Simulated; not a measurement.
The calculation used DFT PBE, scalar-relativistic, plane waves, PAW. Settings: cutoff 420 eV, Γ-centred meshes spaced at most about 0.3 Å⁻¹, and about 0.25 Å⁻¹ or finer for metals (2π included), Gaussian smearing. No spin polarisation.

Temperature and zero-point effects are left out.

Problem. Which of these relaxed structures of BeZn2S2O is the lowest in energy?
A.

```
Be Zn S O
1.0
     4.34498    0.00000    0.00000
     0.00000    4.34498    0.00000
     0.00000    0.00000    7.76048
Be Zn S O
1 2 2 1
Direct
  0.00000 0.00000 0.00000
  0.00000 0.50000 0.00000
  0.50000 0.00000 0.00000
  0.00000 0.00000 0.76553
  0.00000 0.00000 0.23447
  0.50000 0.50000 0.00000
```

B.

```
Be Zn S O
1.0
    -2.13843    2.13843    6.08563
     2.13843   -2.13843    6.08563
     2.13843    2.13843   -6.08563
Be Zn S O
1 2 2 1
Cartesian
  0.0000 0.0000 0.0000
  0.0000 0.0000 4.2175
  0.0000 0.0000 7.9538
  0.0000 2.1384 3.0428
  2.1384 0.0000 3.0428
  0.0000 0.0000 6.0856
```

Solution. A. The other, B, lies 0.40 eV/atom higher. Forms: A P4/mmm; B I4/mmm. Both come from invented guesses.

Weakly bound directions are ill-defined at this level, which has no dispersion term (P4/mmm), and this can change margins and order among such cells. Cells relaxed within their symmetry can be saddle points. Some structure types and database cells were kept out of the candidates from the start, so a known form may be missing.
